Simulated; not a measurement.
# Calculated with an electronic-structure code: NbRh3, settings compared

input.yaml:

```yaml
crystal:
  lattice:
    - [3.894186, 0.0, 0.0]
    - [0.0, 3.894186, 0.0]
    - [0.0, 0.0, 3.894186]
  atoms:
    - { symbol: Nb, position: [0.0, 0.0, 0.0] }
    - { symbol: Rh, position: [0.0, 0.5, 0.5] }
    - { symbol: Rh, position: [0.5, 0.0, 0.5] }
    - { symbol: Rh, position: [0.5, 0.5, 0.0] }
  symmetry: { tolerance: 0.0003 }
kpoints:
  mp_grid: { grid: [5, 5, 5], shift: [0, 0, 0] }
magnetization:
  spin_polarized: false
scf:
  occupations: { method: gaussian, width: 0.0564 }
hamiltonian:
  pseudopotentials: { kind: paw }
  xc: pbesol
basis:
  ecutwfc: 420
output:
  forces: true
  stress: true
  eigenvalues: true
```

Run with:

```bash
dft run input.yaml --threads 1 --pin off --max-ram 2560MiB --backend cpu --events-out ev --progress --plain --runs-dir out
```

Origin of the cell: a known structure type with other elements, at an estimated volume, so it need not be a known compound.

Output of this run (shortened):

```
Pseudopotentials: kind: paw
Pseudopotential: Nb, paw, valence charge 13, recommended cutoff 420 eV (normal), Nb.paw
Pseudopotential: Rh, paw, valence charge 17, recommended cutoff 420 eV (normal), Rh.paw
Functional definition: PBEsol
  exchange = pbesol_x
  correlation = pbesol_c
Crystal: 4 atoms, lattice volume = 59.054 Å³
Basis set: ecut = 420 eV, 1189 PW (Γ), exchange–correlation on 54×54×54 points (8 copies of the dense FFT grid, shifted against one another)
Bands: 39, of which v1, the nominal top of the filled ones, is band 32 counted from 1 (31 counted from 0)
Symmetry: 48 space group operations
Space group: Pm-3m (ITA 221), of the structure as read, at distance tolerance 1.2e-3 Å
k-points: 10 of 125
[… 4 lines left out …]
Initial density: superposition of atomic densities (neutral atoms: chi_scale 0, normalization atom), corrected by the library's trained network
Functional: x = pbesol(κ = 0.804, μ = 0.123457), c = pbesol(β = 0.046)
SCF iter   1: F=—  HF=-23513.778558 eV  Δρ=6.76e-3  dr2=2.13e-2
SCF iter   2: F=—  HF=-23513.776274 eV  Δρ=3.06e-3  dr2=4.10e-3  defer=1
SCF iter   3: F=—  HF=-23513.774674 eV  Δρ=6.54e-4  dr2=2.79e-4  defer=1
SCF iter   4: F=—  HF=-23513.774615 eV  Δρ=9.43e-5  dr2=9.02e-6  defer=1
SCF iter   5: F=—  HF=-23513.774612 eV  Δρ=2.94e-5  dr2=5.03e-7  defer=1
SCF iter   6: F=-23513.774612 eV  HF=-23513.774612 eV  Δρ=5.82e-6  dr2=2.38e-8
SCF 1 converged in 6 iterations: F = -23513.774612 eV  dr2 = 2.38e-8
SCF converged after 6 iterations
Free energy (F): -23513.774612 eV
Harris-Foulkes:  -23513.774612 eV  (|F-HF|=1.25e-8)
Internal energy: -23513.761585 eV  (E = F + TS)
E sigma→0 (E₀):  -23513.768099 eV
Entropy (-TS):   -0.013027 eV (-3.257 meV/atom)
Fermi energy:    21.035383 eV
--- Per-component energies (eV) ---
  E_band       = -354.439438
  E_kinetic    = 2113.130960
  E_local      = -5635.076228  (includes V_loc(G=0)·N_el)
  E_nonlocal   = 1187.869354
  E_hartree    = 1974.952844
  E_xc         = -836.819682
  E_vxc        = -1047.033238  (∫ρ·V_xc dr)
  E_paw        = -13588.581139  (= ΣΔE_a)
  E_vpaw       = -923.230975  (= ΣTr[D̂ρ^β])
  E_aug_tail   = 0.002547  (compensation charges beyond the density's cutoff)
  E_ewald      = -8730.257549
  E_core_change = 1.017308  (= ΣΔE_core)
  E_smearing   = -0.013027  (= −TS)
  Σ components = -23513.774612   (vs F -23513.774612, Δ=0.00e0)
--- Forces (eV/Å), atoms counted from 1 ---
  atom   1  Nb    -0.000000     0.000000     0.000000
  atom   2  Rh     0.000000     0.000000    -0.000000
  atom   3  Rh    -0.000000    -0.000000    -0.000000
  atom   4  Rh     0.000000     0.000000    -0.000000
  max |Σ_I F_I| component: 0.0 eV/Å
--- Stress (GPa, compression-positive) ---
       -9.593455       0.000000       0.000000
        0.000000      -9.593455       0.000000
        0.000000       0.000000      -9.593455
  P = ⅓ Tr σ = -9.5935 GPa (-95.935 kbar)
```

The same input was run again with these changes:

1. `scf.convergence.dr2_threshold` default → 1.0e-09; `scf.initial_density.chi_scale` default → 0.3
2. `hamiltonian.hubbard` default → { sites: [{ species: Rh, l: d, u_eff: 3.0 }], double_counting: fll }
3. `scf.mixing.algorithm` default → msr1; `scf.mixing.beta` default → 0.3
4. `magnetization` { spin_polarized: false } → { spin_polarized: true } (starts: small); `hamiltonian.xc` pbesol → rpbe; typed moments: Nb1 0.2, Rh2 0.2, Rh3 0.2, Rh4 0.2

```csv
run,end,SCF iterations,P (GPa),max force component (eV/Å),moment (μB),ΔE(σ→0) (meV/atom)
base,converged,6,-9.59,0.000,–,0
1,converged,11,-9.59,0.000,–,0.00
2,converged,9,-9.65,0.000,–,–
3,converged,7,-9.59,0.000,–,0.00
4,converged,12,3.76,0.000,0.33,–
```

Energies are compared only where functional, datasets, charge and starting cell are the same.

Caveats of the base run: no moments, though an odd count or open d shells may carry them; the k mesh is coarse if the cell is a metal.

Run 4: forces of this functional can be a tenth off on datasets made under PBE; one start, so the magnetic state may not be the lowest.

The base run ran for 2.3 s on 1 thread of Intel(R) Xeon(R) Platinum 8375C CPU @ 2.90GHz (Ice Lake) (shared host), peak memory 0.37 GiB, from the program's own first density.
